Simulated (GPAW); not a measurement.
A run of GPAW 26.7.0:

Contents of run.py:

```python
from ase.filters import FrechetCellFilter
from ase.io import read, write
from ase.optimize import BFGS
from gpaw import GPAW, PW

atoms = read('POSCAR')

calc = GPAW(mode=PW(600),
            xc='MGGA_X_SCAN+MGGA_C_SCAN',
            kpts={'size': (6, 6, 6), 'gamma': True},
            occupations={'name': 'fermi-dirac', 'width': 0.05},
            nbands=26,
            convergence={'density': 1e-05, 'energy': 1e-05},
            maxiter=150,
            txt='gpaw.txt')
atoms.calc = calc
opt = BFGS(FrechetCellFilter(atoms), trajectory='relax.traj', logfile='-')
done = opt.run(fmax=0.02, steps=60)
calc.write('gs.gpw')
write('result.traj', atoms)
print('Converged:', done)
print('Cell:', atoms.cell.cellpar().round(4))
print('Volume:', round(atoms.get_volume(), 4))
print(atoms.get_scaled_positions().round(5))
```

POSCAR

```
NbW
1.0
    0.0000000000      2.6793400000      2.6793400000
    2.6793400000      0.0000000000      2.6793400000
    2.6793400000      2.6793400000      0.0000000000
Nb W
1 1
Direct
    0.0000000000      0.0000000000      0.0000000000
    0.5000000000      0.5000000000      0.5000000000
```

Potentials or basis: GPAW PAW data sets (gpaw-data 1.2.1), pw.

Launch:

```sh
$ OMP_NUM_THREADS=1 python run.py
```

Hardware: 1 thread of Arm Neoverse V2, on a shared host.

Task: How long does it take, and how much memory?

Result: Wall time 2.5 min on 1 thread of Arm Neoverse V2, on a shared host, peak memory 0.78 GiB. Counts: scf iterations 43, plane waves 1303, bands 26, k points 16, ion steps 3.
